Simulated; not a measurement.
# TiSe (P6_3/mmc): reference runs

How does TiSe come out in PBE? The cell is run as given and disturbed.

Everything below comes from runs of the program. Logs are shortened: lines on timing, memory, paths and dates and some standing lists are left out, and cuts for length are marked.

**1. The crystal as given**

The structure is hexagonal, space group P6_3/mmc (No. 194). The conventional cell has a = 4.239 Å, b = 4.239 Å, c = 5.909 Å, α = 90.00°, β = 90.00°, γ = 120.00°. Around Ti (site symmetry -3m) lie 6 Se at 2.86 Å and 2 Ti at 2.95 Å. Se (site symmetry -6m2) has 6 Ti at 2.86 Å as nearest neighbours.

The cell comes from a database or a generator and needn't be the stable form of this composition.

**2. Single point, PBE**

The input, input.yaml:

```yaml
crystal:
  lattice:
    - [4.23937747, 0.0, 0.0]
    - [-2.11968873, 3.67140858, 0.0]
    - [0.0, 0.0, 5.90865431]
  atoms:
    - { symbol: Ti, position: [0.0, 0.0, 0.0] }
    - { symbol: Ti, position: [0.0, 0.0, 0.5] }
    - { symbol: Se, position: [0.3333333333, 0.6666666667, 0.25] }
    - { symbol: Se, position: [0.6666666667, 0.3333333333, 0.75] }
hamiltonian:
  xc: pbe
  pseudopotentials: { kind: paw }
kpoints:
  mp_grid: { grid: [7, 7, 5] }
scf:
  occupations: { method: fermi_dirac, width: 0.05 }
output:
  forces: true
  stress: true
  eigenvalues: true
  write_density: true
  write_potential: true
  elf: true
  volumetric_format: npy
```

Potentials or basis: built-in PAW.

Command:

```bash
$ dft run input.yaml --threads 2 --pin off --max-ram 5120MiB --backend cpu --events-out ev --progress --plain --runs-dir out
```

The log of the run:

```text
Warning: RAYON_NUM_THREADS=2 ignored (pool sized by the plan → 2); use --threads N
Engine: dft, aarch64-unknown-linux-gnu
Pseudopotentials: kind: paw
Pseudopotential: Ti, paw, valence charge 12, recommended cutoff 420 eV (normal), Ti.paw
Pseudopotential: Se, paw, valence charge 16, recommended cutoff 420 eV (normal), Se.paw
Functional definition: PBE
  parameter kappa = 0.804
  parameter beta = 0.06672455060314922
  exchange = pbe_x(kappa = kappa, mu = beta*pi^2/3)
  correlation = pbe_c(beta = beta)
Crystal: 4 atoms, lattice volume = 91.965 Å³
Basis set: ecut = 420 eV, 1765 PW (Γ), exchange–correlation on 60×60×80 points (8 copies of the dense FFT grid, shifted against one another)
Bands: 34, of which v1, the nominal top of the filled ones, is band 28 counted from 1 (27 counted from 0)
Symmetry: 24 space group operations
Space group: P63/mmc (ITA 194), of the structure as read, at distance tolerance 4.5e-5 Å
k-points: 24 of 245
Non-local potential: Ti, projectors of the file, l = 0: 3, l = 1: 2, l = 2: 3, l = 3: 1
Non-local potential: Se, projectors of the file, l = 0: 2, l = 1: 2, l = 2: 3, l = 3: 1
PAW form: soft (Blöchl's): semilocal exchange-correlation on the pseudo side does not see the compensation charge
PAW one-centre angular grid: Ti, 590 points (default); XC on 64 Gauss nodes
PAW one-centre angular grid: Se, 590 points (default); XC on 64 Gauss nodes
Initial density: superposition of atomic densities (neutral atoms: chi_scale 0, normalization atom), corrected by the library's trained network
Initial wavefunctions: pseudopotential atomic-orbital guess
Functional: x = pbe(κ = 0.804, μ = 0.2195149727645171), c = pbe(β = 0.06672455060314922)
SCF iter   1: F=—  HF=-15940.282120 eV  |F-HF|=—  |Δ(HF+E_count)|=         —  Δρ=4.19e-3  dr2=1.46e-2  ethr=1.77e-3  ⟨swp⟩=5.5  Hψ=2878  notcnv=0
preconditioner: auto → LDOS  [metal: Δε(μ)=0.032 eV  Ē_g=6.038 eV  σ=0.050 eV  W_gap=0.16  n_scr=22 (ndim 8)  ℏωp=17.3 eV  f_vac=0.022  D(μ)=8.50/eV (n_scr^D=108)  β→1.0]
SCF iter   2: F=—  HF=-15940.280856 eV  |F-HF|=—  |Δ(HF+E_count)|=   1.26e-3  Δρ=1.18e-3  dr2=1.57e-3  ethr=2.61e-5  ⟨swp⟩=1.9  Hψ=1139  notcnv=0
SCF iter   3: F=—  HF=-15940.280898 eV  |F-HF|=—  |Δ(HF+E_count)|=   4.19e-5  Δρ=8.40e-4  dr2=6.08e-4  ethr=2.81e-6  ⟨swp⟩=2.8  Hψ=1661  notcnv=0
SCF iter   4: F=—  HF=-15940.280764 eV  |F-HF|=—  |Δ(HF+E_count)|=   1.35e-4  Δρ=2.75e-4  dr2=8.12e-5  ethr=1.09e-6  ⟨swp⟩=2.8  Hψ=1654  notcnv=0
SCF iter   5: F=—  HF=-15940.280765 eV  |F-HF|=—  |Δ(HF+E_count)|=   1.73e-6  Δρ=5.38e-5  dr2=2.37e-6  ethr=1.45e-7  ⟨swp⟩=2.0  Hψ=1460  notcnv=0
SCF iter   6: F=—  HF=-15940.280766 eV  |F-HF|=—  |Δ(HF+E_count)|=   5.96e-8  Δρ=2.74e-5  dr2=4.23e-7  ethr=4.23e-9  ⟨swp⟩=2.0  Hψ=1457  notcnv=0
SCF iter   7: F=-15940.280766 eV  HF=-15940.280766 eV  |F-HF|=2.29e-8  |Δ(HF+E_count)|=   2.02e-8  Δρ=8.06e-6  dr2=3.79e-8  ethr=1.79e-10  ⟨swp⟩=7.4  Hψ=6003  notcnv=0
SCF 1 converged in 7 iterations: F = -15940.280766 eV  dr2 = 3.79e-8
SCF converged after 7 iterations
Free energy (F): -15940.280766 eV
Harris-Foulkes:  -15940.280766 eV  (|F-HF|=2.29e-8)
Internal energy: -15940.210890 eV  (E = F + TS)
E sigma→0 (E₀):  -15940.245828 eV
Entropy (-TS):   -0.069876 eV (-17.469 meV/atom)
Fermi energy:    10.153514 eV
--- Per-component energies (eV) ---
  E_band       = -1146.717814
  E_kinetic    = 772.151429
  E_local      = -6703.982923  (includes V_loc(G=0)·N_el)
  E_nonlocal   = -1170.034247
  E_hartree    = 3148.514275
  E_xc         = -399.118975
  E_vxc        = -434.735600  (∫ρ·V_xc dr)
  E_paw        = -5920.013543  (= ΣΔE_a)
  E_vpaw       = 92.851999  (= ΣTr[D̂ρ^β])
  E_aug_tail   = -0.000944  (compensation charges beyond the density's cutoff)
  E_ewald      = -5667.725962
  E_smearing   = -0.069876  (= −TS)
  E_closure    = -0.000000  (closes the sum)
  Σ components = -15940.280766   (vs F -15940.280766, Δ=0.00e0)
--- Forces (eV/Å), atoms counted from 1 ---
  atom   1  Ti     0.00000000     0.00000000     0.00000000
  atom   2  Ti     0.00000000    -0.00000000     0.00000000
  atom   3  Se     0.00000000    -0.00000000     0.00000000
  atom   4  Se    -0.00000000     0.00000000     0.00000000
  max |Σ_I F_I| component: 7.89e-31 eV/Å
--- Stress (GPa, compression-positive) ---
      -13.896930       0.000000       0.000000
        0.000000     -13.896930       0.000000
        0.000000       0.000000     -11.868444
  P = ⅓ Tr σ = -13.2208 GPa (-132.208 kbar)
--- Band table (eV; the first three rows and the last of 24) ---
  k-point 0: bands = ["-47.6438", "-47.6111", "-38.3538", "-38.3538", "-38.3538", "-38.3538", "-38.3447", "-38.3447", "-38.3443", "-38.3443", "-38.3361", "-38.3361", "-23.9981", "-23.9981", "-23.9653", "-23.9653", "-23.8475", "-23.5458", "-4.2088", "-3.1166", "4.3938", "5.9789", "5.9789", "7.8371", "7.8371", "8.6069", "8.6843", "9.4734", "9.4734", "9.9731", "9.9731", "11.4186", "11.4186", "11.4403"]
  k-point 1: bands = ["-47.6407", "-47.6143", "-38.3538", "-38.3538", "-38.3538", "-38.3538", "-38.3447", "-38.3447", "-38.3443", "-38.3443", "-38.3361", "-38.3361", "-23.9950", "-23.9950", "-23.9684", "-23.9684", "-23.8192", "-23.5751", "-4.1211", "-3.2431", "4.6922", "6.0943", "6.0943", "7.5215", "7.5215", "7.9037", "8.8749", "9.5872", "9.5872", "10.2382", "10.2382", "11.3097", "11.3097", "11.4541"]
  k-point 2: bands = ["-47.6326", "-47.6225", "-38.3538", "-38.3538", "-38.3538", "-38.3538", "-38.3446", "-38.3446", "-38.3444", "-38.3444", "-38.3361", "-38.3361", "-23.9868", "-23.9868", "-23.9766", "-23.9766", "-23.7446", "-23.6514", "-3.8784", "-3.5464", "5.5030", "6.4292", "6.4292", "6.6483", "6.9421", "6.9421", "9.5215", "9.8998", "9.8998", "10.2776", "10.2776", "10.4561", "11.5247", "11.5247"]
  k-point 23: bands = ["-47.6321", "-47.6220", "-38.3537", "-38.3537", "-38.3537", "-38.3537", "-38.3446", "-38.3446", "-38.3445", "-38.3444", "-38.3361", "-38.3361", "-23.9958", "-23.9929", "-23.9847", "-23.9821", "-23.7420", "-23.6495", "-3.3920", "-3.3514", "4.8246", "4.9242", "5.4392", "5.9014", "6.9264", "6.9775", "9.9270", "10.1948", "10.3988", "10.6350", "10.6846", "10.7698", "11.0144", "11.1194"]
```

Run time: 3.2 s. Hardware: 2 threads of Arm Neoverse V2, shared host; peak memory 0.46 GiB.

Results:

| Quantity | Value |
| --- | --- |
| Free energy | -15940.2808 eV |
| Pressure | -13.2 GPa |
| Band gap on the k mesh | none (metal or under the smearing width) |

**3. Single point, PBE (atoms moved at random, drawn with an rms of 0.05 Å)**

Edit input.yaml of step 2 so:

```diff
@@ -6,6 +6,6 @@
   atoms:
-    - { symbol: Ti, position: [0.0, 0.0, 0.0] }
-    - { symbol: Ti, position: [0.0, 0.0, 0.5] }
-    - { symbol: Se, position: [0.3333333333, 0.6666666667, 0.25] }
-    - { symbol: Se, position: [0.6666666667, 0.3333333333, 0.75] }
+    - { symbol: Ti, position: [0.010768, 0.010163, 0.003283] }
+    - { symbol: Ti, position: [-0.015434, -0.003805, 0.495353] }
+    - { symbol: Se, position: [0.332957, 0.662269, 0.250177] }
+    - { symbol: Se, position: [0.656673, 0.321794, 0.746892] }
 hamiltonian:
```

Potentials or basis: built-in PAW.

Command:

```bash
$ dft run input.yaml --threads 2 --pin off --max-ram 5120MiB --backend cpu --events-out ev --progress --plain --runs-dir out
```

Run time: 24 s. Hardware: 2 threads of Arm Neoverse V2, shared host; peak memory 0.61 GiB.

Results (log left out):

| Property | Result |
| --- | --- |
| Free energy | -15940.2701 eV |
| Pressure | -13.1 GPa |
| Largest force | 0.210 eV/Å |
| Band gap on the k mesh | none (metal or under the smearing width) |

Forces in eV/Å, atoms in the order of the input:
```
Ti  -0.111 -0.153  0.091
Ti   0.158  0.006 -0.071
Se  -0.076  0.031 -0.056
Se   0.029  0.116  0.036
```

Stress tensor (GPa, compression positive):
```
-13.78   0.08   0.02
  0.08 -13.83   0.08
  0.02   0.08 -11.68
```

Levels at points of the mesh, in eV from the Fermi level:
| k point | band 26 | band 27 | band 28 | band 29 | band 30 | band 31 |
| --- | --- | --- | --- | --- | --- | --- |
| (0.00, 0.00, 0.00) | -1.54 | -1.49 | -0.67 | -0.66 | -0.18 | -0.17 |
